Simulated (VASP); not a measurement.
Input of a VASP 6.6.1 run:

POSCAR

```
HgS
1.0
    3.6461656500      0.0000000000      0.0000000000
   -1.8230828300      3.1576720800      0.0000000000
    0.0000000000      0.0000000000      5.8649832200
Hg S
1 1
Direct
    0.3333333300      0.6666666700      0.0000000000
    0.6666666700      0.3333333300      0.5000000000
```

Contents of INCAR.step1:

```
SYSTEM = HgS
PREC = Accurate
ENCUT = 520
EDIFF = 1E-6
ISMEAR = -1
SIGMA = 0.05
LREAL = .FALSE.
LASPH = .TRUE.
NELM = 100
ALGO = Normal
ISIF = 2
LWAVE = .FALSE.
LCHARG = .TRUE.
GGA = AM
```

Contents of KPOINTS.step1:

```
Automatic mesh
0
G
  8 8 5
  0 0 0
```

The input INCAR.step2:

```
SYSTEM = HgS
PREC = Accurate
ENCUT = 520
EDIFF = 1E-6
ISMEAR = 0
SIGMA = 0.05
LREAL = .FALSE.
LASPH = .TRUE.
NELM = 100
ALGO = Normal
ISIF = 2
LWAVE = .FALSE.
LCHARG = .FALSE.
GGA = AM
ICHARG = 11
```

File KPOINTS.step2:

```
path GMKGALHA,LM,KH
20
line-mode
reciprocal
 0.0000000000  0.0000000000  0.0000000000  G
 0.5000000000  0.0000000000  0.0000000000  M

 0.5000000000  0.0000000000  0.0000000000  M
 0.3333333333  0.3333333333  0.0000000000  K

 0.3333333333  0.3333333333  0.0000000000  K
 0.0000000000  0.0000000000  0.0000000000  G

 0.0000000000  0.0000000000  0.0000000000  G
 0.0000000000  0.0000000000  0.5000000000  A

 0.0000000000  0.0000000000  0.5000000000  A
 0.5000000000  0.0000000000  0.5000000000  L

 0.5000000000  0.0000000000  0.5000000000  L
 0.3333333333  0.3333333333  0.5000000000  H

 0.3333333333  0.3333333333  0.5000000000  H
 0.0000000000  0.0000000000  0.5000000000  A

 0.5000000000  0.0000000000  0.5000000000  L
 0.5000000000  0.0000000000  0.0000000000  M

 0.3333333333  0.3333333333  0.0000000000  K
 0.3333333333  0.3333333333  0.5000000000  H
```

Potentials or basis: VASP PAW PBE potentials, release 64 (Hg, S).

Command:

```sh
$ cat potpaw_PBE.64/Hg/POTCAR potpaw_PBE.64/S/POTCAR > POTCAR
$ cp INCAR.step1 INCAR
$ cp KPOINTS.step1 KPOINTS
$ mpirun -np 1 vasp_std > vasp.out
$ cp INCAR.step2 INCAR
$ cp KPOINTS.step2 KPOINTS
$ mpirun -np 1 vasp_std > vasp.out
```

Task: Predict the band gap along the path.

Result: None (metal or under the smearing width).

Levels at the corners of the path, in eV from the Fermi level:
| point | band 5 | band 6 | band 7 | band 8 | band 9 | band 10 | band 11 | band 12 | band 13 |
| --- | --- | --- | --- | --- | --- | --- | --- | --- | --- |
| Γ | -4.94 | -4.94 | -3.47 | -1.89 | 0.63 | 0.63 | 6.17 | 8.00 | 10.61 |
| M | -4.98 | -4.81 | -2.46 | -0.61 | -0.07 | 0.00 | 2.13 | 5.28 | 8.17 |
| M | -4.98 | -4.81 | -2.46 | -0.61 | -0.07 | 0.00 | 2.13 | 5.28 | 8.17 |
| K | -5.13 | -5.01 | -1.91 | -1.48 | -0.45 | 0.56 | 3.73 | 4.11 | 5.74 |
| K | -5.13 | -5.01 | -1.91 | -1.48 | -0.45 | 0.56 | 3.73 | 4.11 | 5.74 |
| Γ | -4.94 | -4.94 | -3.47 | -1.89 | 0.63 | 0.63 | 6.17 | 8.00 | 10.61 |
| Γ | -4.94 | -4.94 | -3.47 | -1.89 | 0.63 | 0.63 | 6.17 | 8.00 | 10.61 |
| A | -4.94 | -4.94 | -4.43 | 0.29 | 0.64 | 0.64 | 3.61 | 8.67 | 11.36 |
| A | -4.94 | -4.94 | -4.43 | 0.29 | 0.64 | 0.64 | 3.61 | 8.67 | 11.35 |
| L | -4.94 | -4.81 | -2.19 | -1.48 | -0.38 | 0.06 | 2.99 | 6.49 | 8.05 |
| L | -4.94 | -4.81 | -2.19 | -1.48 | -0.38 | 0.06 | 2.99 | 6.49 | 8.05 |
| H | -5.11 | -4.97 | -1.55 | -1.31 | -0.86 | -0.40 | 3.45 | 4.85 | 7.49 |
| H | -5.11 | -4.97 | -1.55 | -1.31 | -0.86 | -0.40 | 3.45 | 4.85 | 7.49 |
| A | -4.94 | -4.94 | -4.43 | 0.29 | 0.64 | 0.64 | 3.61 | 8.67 | 11.36 |
| L | -4.94 | -4.81 | -2.19 | -1.48 | -0.38 | 0.06 | 2.99 | 6.49 | 8.05 |
| M | -4.98 | -4.81 | -2.46 | -0.61 | -0.07 | 0.00 | 2.13 | 5.28 | 8.17 |
| K | -5.13 | -5.01 | -1.91 | -1.48 | -0.45 | 0.56 | 3.73 | 4.11 | 5.74 |
| H | -5.11 | -4.97 | -1.55 | -1.31 | -0.86 | -0.40 | 3.45 | 4.85 | 7.49 |

Caveat: the log is that of the step along the path at fixed density, whose energy, stress, charges and moments have no meaning; spin-orbit coupling is left out, which moves the levels of the heavy elements.

The AM05 band structure behind this (2 atoms in its input) took 47 s of wall time on one MPI rank of Intel Xeon 6975P-C (Granite Rapids). The host was shared with other jobs, which can slow a run.
